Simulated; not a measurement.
**NiHOF: two electronic states of one cell**

Aim: solve NiHOF (a known cell with elements exchanged on some sites) from each of its saved states, at one geometry and mesh, and see which is lowest and how they differ.

Computed, not measured: unnamed code, DFT, PBE, with U_eff = 2.78 eV on Ni d, plane waves, PAW.

**1. Geometry**

Cell: a = 9.773 Å, b = 2.978 Å, c = 4.446 Å, α = 90.06°, β = 90.79°, γ = 90.75°. First neighbours, in Å of the first eight atoms: Ni1: 3 F at 1.92 to 1.97, 3 O at 2.00 to 2.08; Ni2: 3 F at 1.91 to 1.99, 3 O at 1.96 to 2.11; Ni3: 3 F at 1.91 to 1.95, 3 O at 2.01 to 2.08; Ni4: 3 F at 1.93 to 1.97, 3 O at 1.96 to 2.04; O5: 1 H at 0.79; O6: 1 H at 0.86; O7: 1 H at 0.85; O8: 1 H at 0.89.

As a file:

```cif
data_structure
_symmetry_space_group_name_H-M 'P 1'
_symmetry_Int_Tables_number 1
_cell_length_a 9.7734
_cell_length_b 2.9776
_cell_length_c 4.4464
_cell_angle_alpha 90.055
_cell_angle_beta 90.793
_cell_angle_gamma 90.754
_cell_volume 129.37
loop_
_atom_site_label
_atom_site_type_symbol
_atom_site_fract_x
_atom_site_fract_y
_atom_site_fract_z
_atom_site_occupancy
Ni1 Ni 0.14032 0.74524 0.53151 1
Ni2 Ni 0.36547 0.25749 0.02950 1
Ni3 Ni 0.63831 0.76049 0.96195 1
Ni4 Ni 0.86586 0.24324 0.46074 1
O1 O 0.45035 0.73477 0.77402 1
O2 O 0.04948 0.25882 0.28708 1
O3 O 0.95036 0.74700 0.71409 1
O4 O 0.55009 0.24030 0.20740 1
H1 H 0.94130 0.74595 0.90345 1
H2 H 0.56136 0.26722 0.40541 1
H3 H 0.44020 0.74807 0.59726 1
H4 H 0.06154 0.25304 0.09666 1
F1 F 0.20587 0.23685 0.77662 1
F2 F 0.29802 0.74363 0.27456 1
F3 F 0.70412 0.25988 0.72139 1
F4 F 0.79170 0.74414 0.23068 1
```

The states: A, Ni1 up, Ni2 down, Ni3 up, Ni4 down (collinear spin); B, Ni1 up, Ni2 up, Ni3 up, Ni4 down (collinear spin). Each run reads its own saved solution as saved_state.

**2. State A: the run**

Contents of input.yaml:

```yaml
crystal:
  lattice:
    - [9.772956, -0.064369, -0.067235]
    - [-0.019588, 2.977568, -0.001494]
    - [-0.031005, -0.002265, 4.446262]
  atoms:
    - { symbol: Ni, position: [0.140317, 0.745243, 0.53151], spin: 2.0 }
    - { symbol: Ni, position: [0.365466, 0.25749, 0.029498], spin: -2.0 }
    - { symbol: Ni, position: [0.63831, 0.760491, 0.961948], spin: 2.0 }
    - { symbol: Ni, position: [0.865864, 0.243235, 0.460736], spin: -2.0 }
    - { symbol: O, position: [0.45035, 0.734771, 0.774017], spin: 0.0 }
    - { symbol: O, position: [0.04948, 0.258818, 0.287081], spin: 0.0 }
    - { symbol: O, position: [0.950363, 0.747002, 0.714094], spin: 0.0 }
    - { symbol: O, position: [0.550091, 0.240301, 0.207398], spin: 0.0 }
    - { symbol: H, position: [0.941299, 0.745951, 0.903452], spin: 0.0 }
    - { symbol: H, position: [0.561364, 0.267219, 0.405407], spin: 0.0 }
    - { symbol: H, position: [0.440198, 0.748072, 0.597264], spin: 0.0 }
    - { symbol: H, position: [0.06154, 0.253044, 0.096657], spin: 0.0 }
    - { symbol: F, position: [0.205874, 0.236853, 0.776619], spin: 0.0 }
    - { symbol: F, position: [0.298025, 0.743631, 0.274558], spin: 0.0 }
    - { symbol: F, position: [0.704116, 0.259885, 0.721386], spin: 0.0 }
    - { symbol: F, position: [0.791698, 0.744144, 0.230684], spin: 0.0 }
kpoints:
  mp_grid: { grid: [2, 6, 4], shift: [0.0, 0.0, 0.5] }
magnetization:
  spin_polarized: true
scf:
  occupations: { method: fermi_dirac, width: 0.0944 }
  lower_state_search: "off"
  max_iter: 200
hamiltonian:
  pseudopotentials: { kind: paw }
  xc: pbe
  hubbard:
    projectors: all-electron-ortho-atomic
    sites: [{ species: Ni, l: d, u_eff: 2.78 }]
basis:
  ecutwfc: 420
  fft_grid_basis: typed
output:
  forces: true
  stress: true
  eigenvalues: true
  bader: true
  populations: true
  elf: true
  write_potential: true
  volumetric_format: npy
  dos:
    e_range: [-12, 8]
    de: 0.05
    projected: { site_lists: { F: [F], H: [H], Ni: [Ni], O: [O] } }
checkpoint:
  read: saved_state
```

**4. Run from state B**

Contents of input.yaml:

```yaml
crystal:
  lattice:
    - [9.772956, -0.064369, -0.067235]
    - [-0.019588, 2.977568, -0.001494]
    - [-0.031005, -0.002265, 4.446262]
  atoms:
    - { symbol: Ni, position: [0.140317, 0.745243, 0.53151], spin: 2.0 }
    - { symbol: Ni, position: [0.365466, 0.25749, 0.029498], spin: 2.0 }
    - { symbol: Ni, position: [0.63831, 0.760491, 0.961948], spin: 2.0 }
    - { symbol: Ni, position: [0.865864, 0.243235, 0.460736], spin: -2.0 }
    - { symbol: O, position: [0.45035, 0.734771, 0.774017] }
    - { symbol: O, position: [0.04948, 0.258818, 0.287081] }
    - { symbol: O, position: [0.950363, 0.747002, 0.714094] }
    - { symbol: O, position: [0.550091, 0.240301, 0.207398] }
    - { symbol: H, position: [0.941299, 0.745951, 0.903452] }
    - { symbol: H, position: [0.561364, 0.267219, 0.405407] }
    - { symbol: H, position: [0.440198, 0.748072, 0.597264] }
    - { symbol: H, position: [0.06154, 0.253044, 0.096657] }
    - { symbol: F, position: [0.205874, 0.236853, 0.776619] }
    - { symbol: F, position: [0.298025, 0.743631, 0.274558] }
    - { symbol: F, position: [0.704116, 0.259885, 0.721386] }
    - { symbol: F, position: [0.791698, 0.744144, 0.230684] }
kpoints:
  mp_grid: { grid: [2, 6, 4], shift: [0.0, 0.0, 0.5] }
magnetization:
  spin_polarized: true
scf:
  occupations: { method: fermi_dirac, width: 0.0944 }
  lower_state_search: "off"
  max_iter: 200
hamiltonian:
  pseudopotentials: { kind: paw }
  xc: pbe
  hubbard:
    projectors: all-electron-ortho-atomic
    sites: [{ species: Ni, l: d, u_eff: 2.78 }]
basis:
  ecutwfc: 420
  fft_grid_basis: typed
output:
  forces: true
  stress: true
  eigenvalues: true
  bader: true
  populations: true
  elf: true
  write_potential: true
  volumetric_format: npy
  dos:
    e_range: [-12, 8]
    de: 0.05
    projected: { site_lists: { F: [F], H: [H], Ni: [Ni], O: [O] } }
checkpoint:
  read: saved_state
```

(Steps that only read results are left out.)

**Question.** What will these runs give? Wanted: for each run, free energy; largest site moment; size of the net moment; gap; pressure; largest force.

As calculated:

```
state  free energy (meV/atom)  largest site moment (μB)  size of the net moment (μB/cell)  gap (eV)  pressure (GPa)  largest force (eV/Å)  SCF cycles
    A                     0.0                      1.63                              0.00      2.88            32.5                 16.38          11
    B                     2.1                      1.65                              4.00      2.79            32.5                 16.37          11
```

**Reading.** State A lies lowest, 2.1 meV per atom under state B. The atoms are far from rest (forces to 16.4 eV/Å), so order and character hold for this geometry alone. Every run converged, so convergence alone does not show that a state is the lowest.

Limits of this run: atoms or cell far from equilibrium; gaps of Fe, Co and Ni magnets can come out low on these datasets.

Timing: of two timed runs behind this (inputs of 16 atoms), the shorter needed 2.6 min of wall time and the longer 2.9 min, on 2 threads (processor not recorded). The program was a development build.
